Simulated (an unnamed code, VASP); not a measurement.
# Cross-check of BiPbIO2 between VASP and the unnamed code

Aim: how closely do two programs agree when they are given the same cell, functional and k mesh?

Program: the unnamed code. Level of theory: plane waves, with VASP 6.6.1 beside it; band structure at LDA, band structure at PBEsol and band structure at r2SCAN. Results are calculated unless marked as measured.

## Step 1: The starting structure

Symmetry: I4mm, No. 107, tetragonal system. Conventional cell: a = 4.073 Å, b = 4.073 Å, c = 13.883 Å, α = 90.00°, β = 90.00°, γ = 90.00°. Bi has 4 O at 2.31 Å and 4 I at 3.63 Å nearest. Nearest to Pb lie 4 O at 2.44 Å and 4 I at 3.69 Å. I has 4 Bi at 3.63 Å and 4 Pb at 3.69 Å nearest. O has 2 Bi at 2.31 Å and 2 Pb at 2.44 Å nearest. Farther neighbours and most contacts between anions are not listed.

Structure file:

```cif
data_structure
_symmetry_space_group_name_H-M 'P 1'
_symmetry_Int_Tables_number 1
_cell_length_a 7.5155
_cell_length_b 7.5155
_cell_length_c 7.5155
_cell_angle_alpha 148.552
_cell_angle_beta 148.552
_cell_angle_gamma 45.071
_cell_volume 115.18
loop_
_atom_site_label
_atom_site_type_symbol
_atom_site_fract_x
_atom_site_fract_y
_atom_site_fract_z
_atom_site_occupancy
Bi1 Bi 0.33422 0.33422 0.00000 1
Pb2 Pb 0.65957 0.65957 0.00000 1
I3 I 0.99335 0.99335 0.00000 1
O4 O 0.75643 0.25643 0.50000 1
O5 O 0.25643 0.75643 0.50000 1
```

## Step 2: unnamed code: band structure, LDA

The unnamed code runs on its default PAW (the set named soft_2) files.

The same path points are solved in both programs, so levels can be compared one by one.

input.yaml

```yaml
crystal:
  lattice:
    - [-2.036731, 2.036731, 6.94164]
    - [2.036731, -2.036731, 6.94164]
    - [2.036731, 2.036731, -6.94164]
  atoms:
    - { symbol: Bi, position: [0.334222, 0.334222, 0.0] }
    - { symbol: Pb, position: [0.659568, 0.659568, 0.0] }
    - { symbol: I, position: [0.993347, 0.993347, 0.0] }
    - { symbol: O, position: [0.756431, 0.256431, 0.5] }
    - { symbol: O, position: [0.256431, 0.756431, 0.5] }
hamiltonian:
  xc: lda
  pseudopotentials: { kind: paw }
kpoints:
  mp_grid: { grid: [5, 5, 5] }
  band_path:
    path:
      - [0.0, 0.0, 0.0]
      - [-0.2, 0.2, 0.0]
      - [-0.4, 0.4, 0.0]
      - [-0.5, 0.5, -0.00574]
      - [-0.5, 0.5, -0.02296]
      - [-0.5, 0.5, -0.04017]
      - [-0.43907, 0.43907, -0.10397]
      - [-0.34768, 0.34768, -0.19536]
      - [-0.27152, 0.27152, -0.27152]
      - [-0.16291, 0.16291, -0.16291]
      - [-0.0543, 0.0543, -0.0543]
      - [0.06667, 0.06667, -0.06667]
      - [0.26667, 0.26667, -0.26667]
      - [0.46667, 0.46667, -0.46667]
      - [0.43907, 0.56093, -0.56093]
      - [0.34768, 0.65232, -0.65232]
      - [0.27152, 0.72848, -0.72848]
      - [0.16291, 0.63709, -0.63709]
      - [0.0543, 0.5457, -0.5457]
      - [-0.03333, 0.53333, -0.46667]
      - [-0.13333, 0.63333, -0.36667]
      - [-0.23333, 0.73333, -0.26667]
      - [-0.17185, 0.80519, -0.31667]
      - [-0.05464, 0.88797, -0.41667]
      - [0.04304, 0.95696, -0.5]
      - [0.22583, 0.77417, -0.5]
      - [0.34768, 0.65232, -0.5]
      - [0.40861, 0.59139, -0.5]
      - [-0.46667, 0.53333, -0.03333]
      - [-0.36667, 0.63333, -0.13333]
      - [-0.25, 0.75, -0.25]
    npoints: 1
scf:
  occupations: { method: gaussian, width: 0.02 }
  n_extra_bands: 8
output:
  forces: true
  stress: true
  eigenvalues: true
```

On the command line:

```console
$ dft run input.yaml --threads 2 --pin off --max-ram 4608MiB --backend cpu --events-out ev --progress --plain --runs-dir out
```

Numbers of over 12 decimals in the logs are rounded to 6 here.

The log of the run:

```text
basis.fft_grid_basis auto: the FFT boxes are laid along the combinations [[1, 0, 1], [0, 1, 1], [0, 0, 1]] of the cell's own vectors, 4.073, 4.073 and 7.516 Å long. The dense box has 30×30×54 points. Along the cell's own vectors, as sized, it would have 54×54×54, 3.24 times as many. Of the 8 symmetry operations that the crystal satisfies within crystal.symmetry.tolerance (time reversal apart; of a slab, those that ke [...]
scf.n_extra_bands = 8 over 29 filled bands (N_el = 58.0): the run solves 37 bands
Engine: dft, aarch64-unknown-linux-gnu
Pseudopotentials: kind: paw
Pseudopotential: Bi, paw, valence charge 15, recommended cutoff 420 eV (normal), Bi.paw
Pseudopotential: Pb, paw, valence charge 14, recommended cutoff 420 eV (normal), Pb.paw
Pseudopotential: I, paw, valence charge 17, recommended cutoff 420 eV (normal), I.paw
Pseudopotential: O, paw, valence charge 6, recommended cutoff 420 eV (normal), O.paw
Functional definition: SPW92
  exchange = slater_x
  correlation = pw_c
Crystal: 5 atoms, lattice volume = 115.183 Å³
Basis set: ecut = 420 eV, 2251 PW (Γ), FFT grids on a1+a3, a2+a3, a3
Bands: 37, of which v1, the nominal top of the filled ones, is band 29 counted from 1 (28 counted from 0)
Symmetry: 8 space group operations
Space group: I4mm (ITA 107), of the structure as read, at distance tolerance 4.9e-5 Å
k-points: 18 of 125 (time reversal used)
Non-local potential: Bi, projectors of the file, l = 0: 2, l = 1: 2, l = 2: 2, l = 3: 2
Non-local potential: Pb, projectors of the file, l = 0: 2, l = 1: 2, l = 2: 2, l = 3: 2
Non-local potential: I, projectors of the file, l = 0: 2, l = 1: 2, l = 2: 2, l = 3: 2
Non-local potential: O, projectors of the file, l = 0: 2, l = 1: 2, l = 2: 1
PAW form: soft (Blöchl's): semilocal exchange-correlation on the pseudo side does not see the compensation charge
PAW frozen core: Bi, regenerated for the run's functional, and the local potential with it (the file was generated under x = pbe(κ = 0.804, μ = 0.219515), c = pbe(β = 0.066725))
PAW frozen core: Pb, regenerated for the run's functional, and the local potential with it (the file was generated under x = pbe(κ = 0.804, μ = 0.219515), c = pbe(β = 0.066725))
PAW frozen core: I, regenerated for the run's functional, and the local potential with it (the file was generated under x = pbe(κ = 0.804, μ = 0.219515), c = pbe(β = 0.066725))
PAW frozen core: O, regenerated for the run's functional, and the local potential with it (the file was generated under x = pbe(κ = 0.804, μ = 0.219515), c = pbe(β = 0.066725))
PAW one-centre angular grid: Bi, 590 points (default); XC on 64 Gauss nodes
PAW one-centre angular grid: Pb, 590 points (default); XC on 64 Gauss nodes
PAW one-centre angular grid: I, 590 points (default); XC on 64 Gauss nodes
PAW one-centre angular grid: O, 110 points (default); XC on 64 Gauss nodes
Initial density: superposition of atomic densities (neutral atoms: chi_scale 0, normalization atom), corrected by the library's trained network
Initial wavefunctions: pseudopotential atomic-orbital guess
Functional: x = slater, c = lda
SCF iter   1: F=—  HF=-32154.988084 eV  |F-HF|=—  |Δ(HF+E_count)|=         —  Δρ=1.24e-2  dr2=1.73e-1  ethr=1.77e-3  ⟨swp⟩=7.8  Hψ=3290  notcnv=0  defer=2
preconditioner: auto → Resta (q_TF=auto, 2.433 Å⁻¹)  ε∞=3.1  [insulator: Δε(μ)=1.590 eV  Ē_g=16.520 eV  σ=0.020 eV  W_gap=1.00  n_scr=32 (ndim 8)  ℏωp=24.0 eV  f_vac=0.011  D(μ)=0.00/eV (n_scr^D=0)  ε∞_Penn≈3.1]
SCF iter   2: F=—  HF=-32154.960448 eV  |F-HF|=—  |Δ(HF+E_count)|=   2.76e-2  Δρ=7.17e-3  dr2=6.11e-2  ethr=2.98e-4  ⟨swp⟩=2.7  Hψ=1297  notcnv=0  defer=29
SCF iter   3: F=—  HF=-32154.949486 eV  |F-HF|=—  |Δ(HF+E_count)|=   1.10e-2  Δρ=1.95e-3  dr2=3.94e-3  ethr=1.05e-4  ⟨swp⟩=2.4  Hψ=908  notcnv=0  defer=30
SCF iter   4: F=—  HF=-32154.948346 eV  |F-HF|=—  |Δ(HF+E_count)|=   1.14e-3  Δρ=4.39e-4  dr2=2.05e-4  ethr=6.79e-6  ⟨swp⟩=2.5  Hψ=1151  notcnv=0  defer=30
SCF iter   5: F=—  HF=-32154.948312 eV  |F-HF|=—  |Δ(HF+E_count)|=   3.36e-5  Δρ=7.34e-5  dr2=6.49e-6  ethr=3.53e-7  ⟨swp⟩=2.1  Hψ=814  notcnv=0  defer=30
SCF iter   6: F=—  HF=-32154.948318 eV  |F-HF|=—  |Δ(HF+E_count)|=   5.32e-6  Δρ=2.11e-5  dr2=4.81e-7  ethr=1.12e-8  ⟨swp⟩=2.1  Hψ=919  notcnv=0  defer=30
SCF iter   7: F=-32154.948318 eV  HF=-32154.948318 eV  |F-HF|=2.63e-9  |Δ(HF+E_count)|=   1.38e-7  Δρ=3.49e-6  dr2=1.78e-8  ethr=1.72e-10  ⟨swp⟩=11.4  Hψ=3398  notcnv=0
SCF 1 converged in 7 iterations: F = -32154.948318 eV  dr2 = 1.78e-8
  greatest PAW one-centre occupation: 1.000 electrons in one spin orbital (limit 2), on the I atom at site 2 (counted from 0), in its partial waves of l = 2
NSCF: frozen V_eff on 31 k-points
SCF converged after 7 iterations
Free energy (F): -32154.948318 eV
Harris-Foulkes:  -32154.948318 eV  (|F-HF|=2.63e-9)
Internal energy: -32154.948318 eV  (E = F + TS)
E sigma→0 (E₀):  -32154.948318 eV
Fermi energy:    8.425487 eV
--- Per-component energies (eV) ---
  E_band       = -524.976257
  E_kinetic    = 1123.356945
  E_local      = -5204.710217  (includes V_loc(G=0)·N_el)
  E_nonlocal   = 936.234029
  E_hartree    = 2164.342995
  E_xc         = -641.630307
  E_vxc        = -592.664829  (∫ρ·V_xc dr)
  E_paw        = -25407.317474  (= ΣΔE_a)
  E_vpaw       = -1115.889311  (= ΣTr[D̂ρ^β])
  E_aug_tail   = 0.004662  (compensation charges beyond the density's cutoff)
  E_ewald      = -5126.121410
  E_core_change = 0.892460  (= ΣΔE_core)
  E_smearing   = -0.000000  (= −TS)
  E_closure    = -0.000000  (closes the sum)
  Σ components = -32154.948318   (vs F -32154.948318, Δ=0.00e0)
--- Forces (eV/Å), atoms counted from 1 ---
  atom   1  Bi    -0.00000000     0.00000000    -0.62860292
  atom   2  Pb    -0.00000000     0.00000000     0.62875965
  atom   3  I      0.00000000     0.00000000    -0.08978676
  atom   4  O      0.00000000     0.00000000     0.04483413
  atom   5  O     -0.00000000    -0.00000000     0.04483413
  max |Σ_I F_I| component: 3.82e-5 eV/Å
--- Stress (GPa, compression-positive) ---
       -5.913723       0.000000      -0.000000
        0.000000      -5.913723       0.000000
       -0.000000       0.000000      -4.810926
  P = ⅓ Tr σ = -5.5461 GPa (-55.461 kbar)
--- Band table (eV; the first three rows and the last of 18) ---
  k-point 0: bands = [... 25 lower, 6.0983, 7.1141, 7.1333, 7.1333, 9.2748, 11.9753, 12.6623, 12.6623, ... 4 higher]
  k-point 1: bands = [... 25 lower, 6.4557, 6.6623, 6.9921, 7.3666, 10.1940, 11.5232, 11.8854, 12.3399, ... 4 higher]
  k-point 2: bands = [... 25 lower, 6.0813, 6.2384, 6.7681, 6.8070, 10.0019, 10.5124, 12.1853, 12.2115, ... 4 higher]
  k-point 17: bands = [... 25 lower, 6.0056, 6.8820, 7.3795, 7.5305, 10.0225, 11.3796, 12.0996, 12.8650, ... 4 higher]
```

It took 14 s on 2 threads of Arm Neoverse N1, shared host; peak memory 0.4 GiB.

[end of part 1 of 3]

[Lines on the potential files, build, host, timing and source positions are cut from VASP's logs without a mark.]

[Logs are printed without paths, hosts, clocks, repeated set-up lines and the standing remarks that a program may print on its own settings, such as how far it seeks lower states.]

[Hosts, paths, dates, database ids (printed as entryN), source tags and the programs' standing remarks are cut or masked in the printed files.]
